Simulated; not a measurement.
# ZrN (rocksalt type): how the settings move a single-point run

How sensitive is a single-point run of ZrN (rocksalt type) to its settings? A reference run comes first, then one run with altered input.

Program: an electronic-structure code. Level of theory: reference: DFT, r2SCAN, all-electron LAPW, scalar-relativistic. These are calculated values, not measurements.

## Step 1: The starting structure

It takes space group Fm-3m (No. 225, cubic). Conventional cell: a = 4.395 Å, b = 4.395 Å, c = 4.395 Å, α = 90.00°, β = 90.00°, γ = 90.00°. Zr (site symmetry m-3m) is surrounded by 6 N at 2.20 Å. N (site symmetry m-3m) is surrounded by 6 Zr at 2.20 Å.

Coordinates:

```cif
data_structure
_symmetry_space_group_name_H-M 'P 1'
_symmetry_Int_Tables_number 1
_cell_length_a 3.1076
_cell_length_b 3.1076
_cell_length_c 3.1076
_cell_angle_alpha 60.000
_cell_angle_beta 60.000
_cell_angle_gamma 60.000
_cell_volume 21.22
loop_
_atom_site_label
_atom_site_type_symbol
_atom_site_fract_x
_atom_site_fract_y
_atom_site_fract_z
_atom_site_occupancy
Zr1 Zr 0.00000 0.00000 0.00000 1
N1 N 0.50000 0.50000 0.50000 1
```

## Step 2: The reference run

Contents of input.yaml:

```yaml
crystal:
  lattice:
    - [0.0, 2.197392281, 2.197392281]
    - [2.197392281, 0.0, 2.197392281]
    - [2.197392281, 2.197392281, 0.0]
  atoms:
    - { symbol: Zr, position: [0.0, 0.0, 0.0] }
    - { symbol: "N", position: [0.5, 0.5, 0.5] }
kpoints:
  mp_grid: { grid: [15, 15, 15] }
scf:
  occupations: { method: fermi_dirac, width: 0.05 }
hamiltonian:
  xc: r2scan
  pseudopotentials: { kind: all_electron, lapw: { basis_error: 0.001 } }
output:
  forces: true
  stress: true
  eigenvalues: true
  populations: true
```

Started as:

```console
> dft run input.yaml --threads 1 --pin off --max-ram 2048MiB --backend cpu --events-out ev --progress --plain --runs-dir out
```

## Step 3: Changed: mp_grid.grid [12, 12, 12], occupations.method gaussian, occupations.width 0.3, lower_state_search light

Edit input.yaml of step 2 so:

```diff
@@ -9,5 +9,6 @@
 kpoints:
-  mp_grid: { grid: [15, 15, 15] }
+  mp_grid: { grid: [12, 12, 12] }
 scf:
-  occupations: { method: fermi_dirac, width: 0.05 }
+  occupations: { method: gaussian, width: 0.3 }
+  lower_state_search: light
 hamiltonian:
```

Q: Predict the outcome of this session. Wanted: for each run, ending; energy change; pressure; gap; force.

As calculated:

| run | ending | energy change | pressure (GPa) | gap (eV) | force (eV/Å) | cycles | time |
| --- | --- | --- | --- | --- | --- | --- | --- |
| reference | converged | 0 | 43.9 | 0.00 | 0.00 | 10 | 24 s |
| 1: mp_grid.grid [12, 12, 12], occupations.method gaussian, occupations.width 0.3, lower_state_search light | converged | -3.5 meV/atom (σ→0) | 43.9 | 0.00 | 0.00 | 9 | 13 s |

Residual by cycle in the longest SCF loop of each run; runs are numbered as in the table. The quantity is the density residual dr2, in eV.

| cycle | reference | run 1 |
| --- | --- | --- |
| 1 | 4.34 | 4.33 |
| 2 | 0.251 | 0.252 |
| 3 | 0.335 | 0.334 |
| 4 | 0.0146 | 0.0151 |
| 5 | 1.0e-3 | 0.00102 |
| 6 | 9.8e-5 | 9.8e-5 |
| 7 | 1.1e-5 | 1.1e-5 |
| 8 | 1.5e-6 | 1.5e-6 |
| 9 | 1.0e-7 | 9.9e-8 |
| 10 | 8.2e-9 | - |

What this shows: Changing the k-point mesh, smearing and search for lower states moves the energy by -3.5 meV/atom (σ→0 values). Cost: 9 SCF cycles against 10, 13 s against 24 s. The structure is not at rest: the sound run finds 44 GPa, so these are no properties of the relaxed crystal. 

Hardware used for the timed runs behind this: one thread of Arm Neoverse V2. The hosts were shared, and the program was a development build.
